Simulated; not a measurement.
# BAs (Pm-3m): a series of runs

Aim: see how the results for BAs move with the level of theory and the settings. Levels: PBE0, PBEsol0. Tasks: single point, relaxation of cell and atoms.

Everything below comes from runs of the program. Logs are shortened: lines on timing, memory, paths and dates and some standing lists are left out, and cuts for length are marked.

## 1. Starting point

Symmetry: Pm-3m, No. 221, cubic system. Conventional cell: a = 2.957 Å, b = 2.957 Å, c = 2.957 Å, α = 90.00°, β = 90.00°, γ = 90.00°. Around B (site symmetry m-3m) lie 8 As at 2.56 Å. As (site symmetry m-3m) is surrounded by 8 B at 2.56 Å.

The cell was built by a generator and needn't be a form met in nature.

## 2. Single point, PBE0

input reads:

```
crystal:
  lattice:
    - [2.95701033, 0.0, 0.0]
    - [0.0, 2.95701033, 0.0]
    - [0.0, 0.0, 2.95701033]
  atoms:
    - { symbol: B, position: [0.5, 0.5, 0.5] }
    - { symbol: As, position: [0.0, 0.0, 0.0] }
hamiltonian:
  xc: pbe0
  pseudopotentials: { kind: paw }
kpoints:
  mp_grid: { grid: [5, 5, 5] }
scf:
  occupations: { method: fermi_dirac, width: 0.05 }
output:
  forces: true
  stress: true
  eigenvalues: true
  write_density: true
  write_potential: true
  elf: true
  volumetric_format: npy
```

Potentials or basis: built-in PAW.

The program printed:

```text
Warning: output.stress: scf.convergence.dr2_threshold = 1e-7 eV (the SCF's general default) is looser than the 2e-10 eV advised for a printed stress (1e-10 eV for each atom of the cell: 2). What an SCF threshold leaves in a stress goes as its square root, and in the free energy as the threshold itself, and one threshold admits the most on a small cell: of the crystals measured, under no hybrid functional and no lock of the moments, on runs that ended without the residual-converged pass, on stresses that held no estimate of that error, the worst erred by over 100 MPa in a component at 1e-7 eV an atom and by under 5 at 1e-10. Set scf.convergence.dr2_threshold to 2e-10 eV or tighter. The threshold is an SCF's pass mark: one that does not reach it within its budget of iterations ends unconverged, or closes short of it on a stop that the run arms, and scf.convergence.dr2_threshold's page says what that costs each kind of run
Warning: output.stress: scf.exx.energy_threshold = 1e-6 eV is looser than the 2e-8 eV advised for a stress under a hybrid functional (1e-8 eV for each atom of the cell: 2). Every SCF of the exchange loop can meet its threshold on dr2 while the loop round them stops early: no threshold on dr2 bounds what that leaves in the stress. Set scf.exx.energy_threshold to 2e-8 eV or tighter. The threshold is the loop's pass mark: a loop that does not reach it within its budget of cycles ends unconverged, and scf.exx.energy_threshold's page has the law
GPUs: using 1 of 1 available (devices: 1).
Engine: dft, x86_64-unknown-linux-gnu
Pseudopotentials: kind: paw
Pseudopotential: B, paw, valence charge 3, recommended cutoff 420 eV (normal), B.paw
Pseudopotential: As, paw, valence charge 15, recommended cutoff 420 eV (normal), As.paw
Functional definition: PBE0
  parameter a = 0.25
  parameter kappa = 0.804
  parameter beta = 0.06672455060314922
  exchange = (1 - a)*pbe_x(kappa = kappa, mu = beta*pi^2/3) + a*exact_x
  correlation = pbe_c(beta = beta)
device memory: the entry about to start is reckoned to put 0.4 GiB on a device that reports 47.5 GiB free (of which the cap on the GPU budget leaves the run 18.0 GiB)
GPU FFT provider: cuFFT
GPU libraries: cuBLAS 13.8.2, cuFFT 12.4.0, cuSOLVER 12.3.4
Crystal: 2 atoms, lattice volume = 25.856 Å³
Basis set: ecut = 420 eV, 485 PW (Γ), exchange–correlation on 40×40×40 points (8 copies of the dense FFT grid, shifted against one another)
Bands: 13, of which v1, the nominal top of the filled ones, is band 9 counted from 1 (8 counted from 0)
Symmetry: 48 space group operations
Space group: Pm-3m (ITA 221), of the structure as read, at distance tolerance 3.0e-5 Å
k-points: 10 of 125
Non-local potential: B, projectors of the file, l = 0: 2, l = 1: 2, l = 2: 1
Non-local potential: As, projectors of the file, l = 0: 2, l = 1: 2, l = 2: 3, l = 3: 1
PAW form: soft (Blöchl's): semilocal exchange-correlation on the pseudo side does not see the compensation charge
PAW frozen core: B, regenerated for the run's functional, and the local potential with it (the file was generated under x = pbe(κ = 0.804, μ = 0.2195149727645171), c = pbe(β = 0.06672455060314922))
PAW frozen core: As, regenerated for the run's functional, and the local potential with it (the file was generated under x = pbe(κ = 0.804, μ = 0.2195149727645171), c = pbe(β = 0.06672455060314922))
PAW one-centre angular grid: B, 110 points (default); XC on 64 Gauss nodes
PAW one-centre angular grid: As, 590 points (default); XC on 64 Gauss nodes
Initial density: superposition of atomic densities (neutral atoms: chi_scale 0, normalization atom), corrected by the library's trained network
Initial wavefunctions: pseudopotential atomic-orbital guess
GPU buffer pool allocated for 8000 grid points (all kernels)
GPU transforms: local potential and band sums: pruned to the plane-wave sphere, on 20×20×20
Functional: x = pbe(κ = 0.804, μ = 0.2195149727645171), c = pbe(β = 0.06672455060314922), warm-up for x = 0.75 pbe(κ = 0.804, μ = 0.2195149727645171) + 0.25 exact, c = pbe(β = 0.06672455060314922)
SCF iter   1: F=—  HF=-5008.978127 eV  |F-HF|=—  |Δ(HF+E_count)|=         —  Δρ=8.47e-3  dr2=3.27e-2  ethr=1.77e-3  ⟨swp⟩=5.4  Hψ=495  notcnv=0
preconditioner: auto → none  [insulator: Δε(μ)=0.399 eV  Ē_g=10.187 eV  σ=0.050 eV  W_gap=0.95  n_scr=6 (ndim 8)  ℏωp=20.7 eV  f_vac=0.000  D(μ)=0.37/eV (n_scr^D=0)]
SCF iter   2: F=—  HF=-5008.970444 eV  |F-HF|=—  |Δ(HF+E_count)|=   7.68e-3  Δρ=3.31e-3  dr2=4.77e-3  ethr=1.82e-4  ⟨swp⟩=2.7  Hψ=271  notcnv=0
iter 3 solved again at ethr=4.31e-8 eV; its pass at ethr=2.65e-5 eV (dr2=7.76e-6 eV) is discarded
SCF iter   3: F=—  HF=-5008.969258 eV  |F-HF|=—  |Δ(HF+E_count)|=   1.19e-3  Δρ=3.20e-4  dr2=8.03e-6  ethr=4.31e-8  ⟨swp⟩=4.0  Hψ=642  notcnv=0
SCF iter   4: F=—  HF=-5008.969269 eV  |F-HF|=—  |Δ(HF+E_count)|=   1.10e-5  Δρ=5.17e-5  dr2=8.43e-7  ethr=4.31e-8  ⟨swp⟩=3.0  Hψ=318  notcnv=0
SCF iter   5: F=-5008.969267 eV  HF=-5008.969267 eV  |F-HF|=1.85e-8  |Δ(HF+E_count)|=   1.66e-6  Δρ=1.84e-5  dr2=3.38e-8  ethr=4.68e-9  ⟨swp⟩=4.0  Hψ=358  notcnv=0
SCF 1 converged in 5 iterations: F = -5008.969267 eV  dr2 = 3.38e-8
device memory: the entry about to start is reckoned to put 1.0 GiB on a device that reports 47.4 GiB free (of which the cap on the GPU budget leaves the run 18.0 GiB)
GPU FFT provider: cuFFT
GPU libraries: cuBLAS 13.8.2, cuFFT 12.4.0, cuSOLVER 12.3.4
Initial density: handed on by an earlier stage of this run
Initial wavefunctions: those handed on with the density
GPU buffer pool allocated for 8000 grid points (all kernels)
GPU transforms: local potential and band sums: pruned to the plane-wave sphere, on 20×20×20
Functional: x = 0.75 pbe(κ = 0.804, μ = 0.2195149727645171) + 0.25 exact, c = pbe(β = 0.06672455060314922)
Exchange kernel: α = 0.2500, full range, Wigner–Seitz truncation, v(0) = 7491.8412 eV·Å³, q-mesh 5×5×5, nearest image of the exchange supercell L = 14.79 Å, pair-density grid 15×15×15, without the augmentation charges, whose exchange is taken in its separable form by FFT convolution over the k-point mesh (sized by the pseudopotential files, 20×20×20 at the most), smooth part of the exact exchange by density-matrix convolution in up to 1.13 GiB of GPU memory as planned if the GPU has room (build and FFT work areas not counted)
Frozen-core exchange: fock
iter 1 solved again at ethr=7.35e-5 eV; its pass at ethr=1.00e-1 eV (dr2=1.32e-2 eV) is discarded
SCF iter   1: F=—  HF=-5009.815568 eV  |F-HF|=—  |Δ(HF+E_count)|=         —  Δρ=7.93e-3  dr2=1.59e-2  ethr=7.35e-5  ⟨swp⟩=4.0  Hψ=689  notcnv=0
preconditioner: auto → none  [insulator: Δε(μ)=0.914 eV  Ē_g=12.323 eV  σ=0.050 eV  W_gap=0.96  n_scr=6 (ndim 8)  ℏωp=20.7 eV  f_vac=0.000  D(μ)=0.31/eV (n_scr^D=0)]
SCF iter   2: F=—  HF=-5009.809362 eV  |F-HF|=—  |Δ(HF+E_count)|=   6.21e-3  Δρ=3.74e-3  dr2=2.32e-3  ethr=7.35e-5  ⟨swp⟩=3.2  Hψ=386  notcnv=0
SCF iter   3: F=—  HF=-5009.809296 eV  |F-HF|=—  |Δ(HF+E_count)|=   6.64e-5  Δρ=1.64e-3  dr2=5.62e-4  ethr=1.16e-5  ⟨swp⟩=2.3  Hψ=226  notcnv=0
SCF iter   4: F=—  HF=-5009.809126 eV  |F-HF|=—  |Δ(HF+E_count)|=   1.69e-4  Δρ=6.93e-4  dr2=1.57e-4  ethr=3.07e-6  ⟨swp⟩=3.0  Hψ=255  notcnv=0
SCF iter   5: F=—  HF=-5009.809090 eV  |F-HF|=—  |Δ(HF+E_count)|=   3.67e-5  Δρ=2.66e-4  dr2=2.83e-5  ethr=8.69e-7  ⟨swp⟩=2.8  Hψ=239  notcnv=0
SCF iter   6: F=-5009.809084 eV  HF=-5009.809085 eV  |F-HF|=1.04e-6  |Δ(HF+E_count)|=   4.67e-6  Δρ=4.96e-5  dr2=8.72e-7  ethr=1.54e-7  ⟨swp⟩=2.9  Hψ=245  notcnv=0
SCF 2 stopped early in 6 iterations: F = -5009.809084 eV  dr2 = 8.72e-7
hybrid outer 1: dexx = +5.140e-3 eV, tail = 3.93e-5 eV
GPU FFT provider: cuFFT
GPU libraries: cuBLAS 13.8.2, cuFFT 12.4.0, cuSOLVER 12.3.4
GPU buffer pool allocated for 8000 grid points (all kernels)
GPU transforms: local potential and band sums: pruned to the plane-wave sphere, on 20×20×20
Exchange kernel: α = 0.2500, full range, Wigner–Seitz truncation, v(0) = 7491.8412 eV·Å³, q-mesh 5×5×5, nearest image of the exchange supercell L = 14.79 Å, pair-density grid 15×15×15, without the augmentation charges, whose exchange is taken in its separable form by FFT convolution over the k-point mesh (sized by the pseudopotential files, 20×20×20 at the most), smooth part of the exact exchange by density-matrix convolution in up to 1.13 GiB of GPU memory as planned if the GPU has room (build and FFT work areas not counted)
Frozen-core exchange: fock
SCF iter   1: F=—  HF=-5009.809302 eV  |F-HF|=—  |Δ(HF+E_count)|=         —  Δρ=5.65e-5  dr2=5.91e-7  ethr=1.09e-6  ⟨swp⟩=3.4  Hψ=304  notcnv=0
preconditioner: auto → none  [insulator: Δε(μ)=0.907 eV  Ē_g=12.298 eV  σ=0.050 eV  W_gap=0.96  n_scr=6 (ndim 8)  ℏωp=20.7 eV  f_vac=0.000  D(μ)=0.31/eV (n_scr^D=0)]
SCF iter   2: F=—  HF=-5009.809302 eV  |F-HF|=—  |Δ(HF+E_count)|=   8.89e-8  Δρ=3.35e-5  dr2=2.33e-7  ethr=3.16e-9  ⟨swp⟩=4.0  Hψ=385  notcnv=0
SCF iter   3: F=—  HF=-5009.809302 eV  |F-HF|=—  |Δ(HF+E_count)|=   3.34e-8  Δρ=2.04e-5  dr2=5.74e-8  ethr=1.10e-9  ⟨swp⟩=2.2  Hψ=225  notcnv=0
SCF iter   4: F=—  HF=-5009.809302 eV  |F-HF|=—  |Δ(HF+E_count)|=   8.96e-9  Δρ=5.20e-6  dr2=1.42e-8  ethr=3.09e-10  ⟨swp⟩=3.0  Hψ=259  notcnv=0
SCF iter   5: F=-5009.809302 eV  HF=-5009.809302 eV  |F-HF|=8.59e-10  |Δ(HF+E_count)|=   5.26e-9  Δρ=1.69e-6  dr2=1.04e-9  ethr=7.19e-11  ⟨swp⟩=3.1  Hψ=300  notcnv=0
SCF 3 converged in 5 iterations: F = -5009.809302 eV  dr2 = 1.04e-9
  Residual-converged pass: ⟨swp⟩=2.9  Hψ=260  notcnv=0  max |occ|·‖R‖ = 2.3e-6 eV (tolerance 2.4e-6 eV)  dr2=1.05e-9  dr2_onsite=1.67e-10  max |Δocc| = 9.3e-15
hybrid outer 2: dexx = +3.007e-7 eV, tail = 2.12e-8 eV, Δε = 2.68e-3 eV (about 1.29e-4 eV left of the loop's levels)
hybrid SCF converged: 2 outer / 11 inner (+5 warm-up), last move |dexx| = 3.01e-7 eV, tail = 2.12e-8 eV
Stability not checked: this state was not tested for a lower state beside it, because the functional holds exact exchange (a hybrid, or Hartree-Fock), whose exchange loop this test does not read (fock_operator; see scf.lower_state_search)
Free energy (F): -5009.809302 eV
Frozen-core exchange: fock
Harris-Foulkes:  -5009.809302 eV  (|F-HF|=8.59e-10)
Internal energy: -5009.805963 eV  (E = F + TS)
E sigma→0 (E₀):  -5009.807633 eV
Entropy (-TS):   -0.003339 eV (-1.669 meV/atom)
Fermi energy:    12.130164 eV
--- Per-component energies (eV) ---
  E_band       = -242.310399
  E_kinetic    = 140.225111
  E_local      = -1567.225276  (includes V_loc(G=0)·N_el)
  E_nonlocal   = -657.470200
  E_hartree    = 889.484182
  E_xc         = -84.552326
  E_vxc        = -88.906323  (∫ρ·V_xc dr)
  E_exx        = -72.610875  (= α·E_x^exact, valence–valence)
  E_paw        = -1864.571188  (= ΣΔE_a)
  E_vpaw       = 297.318850  (= ΣTr[D̂ρ^β])
  E_aug_tail   = 0.000006  (compensation charges beyond the density's cutoff)
  E_ewald      = -1792.284175
  E_core_change = -0.801228  (= ΣΔE_core)
  E_smearing   = -0.003339  (= −TS)
  E_closure    = 0.000006  (closes the sum)
  Σ components = -5009.809302   (vs F -5009.809302, Δ=-9.09e-13)
--- Forces (eV/Å), atoms counted from 1 ---
  atom   1  B      0.00000000    -0.00000000     0.00000000
  atom   2  As    -0.00000000     0.00000000     0.00000000
  max |Σ_I F_I| component: 8.87e-31 eV/Å
--- Stress (GPa, compression-positive) ---
       -9.105907      -0.000000       0.000000
        0.000000      -9.105907       0.000000
        0.000000       0.000000      -9.105907
  P = ⅓ Tr σ = -9.1059 GPa (-91.059 kbar)
--- Band table (eV; the first three rows and the last of 10) ---
  k-point 0: bands = ["-28.2900", "-28.2900", "-28.2494", "-28.2494", "-28.2494", "-5.6815", "10.8214", "10.8214", "10.8214", "11.5452", "18.6578", "18.6578", "22.8631"]
  k-point 1: bands = ["-28.2895", "-28.2769", "-28.2535", "-28.2535", "-28.2489", "-4.9957", "6.0676", "11.6980", "11.6980", "13.9545", "19.3345", "20.9912", "21.1984"]
  k-point 2: bands = ["-28.2886", "-28.2602", "-28.2602", "-28.2555", "-28.2482", "-3.1078", "1.4534", "14.3915", "14.3915", "15.6568", "17.7401", "17.7401", "18.4152"]
  k-point 9: bands = ["-28.2715", "-28.2714", "-28.2714", "-28.2365", "-28.2365", "1.9880", "6.0731", "7.5410", "7.5410", "9.6675", "11.5832", "11.5832", "14.8265"]
```

Run time: 12 s. Hardware: 1 × NVIDIA H100 80GB HBM3 with 2 threads of AMD EPYC 7R13 (Zen 3), shared host; peak memory 1.6 GiB.

Results:

```
Free energy            : -5009.8093 eV
Pressure               : -9.1 GPa
Band gap on the k mesh : none (metal or under the smearing width)
```

Caveat: the k mesh is coarse (spacing up to 0.42 Å⁻¹), so the values aren't converged, least of all with exact exchange; the PAW data sets come from PBE, with cores solved anew for the run's functional, which leaves a small shift of forces and pressure; the thresholds are loose for stress.

[end of part 1 of 2]
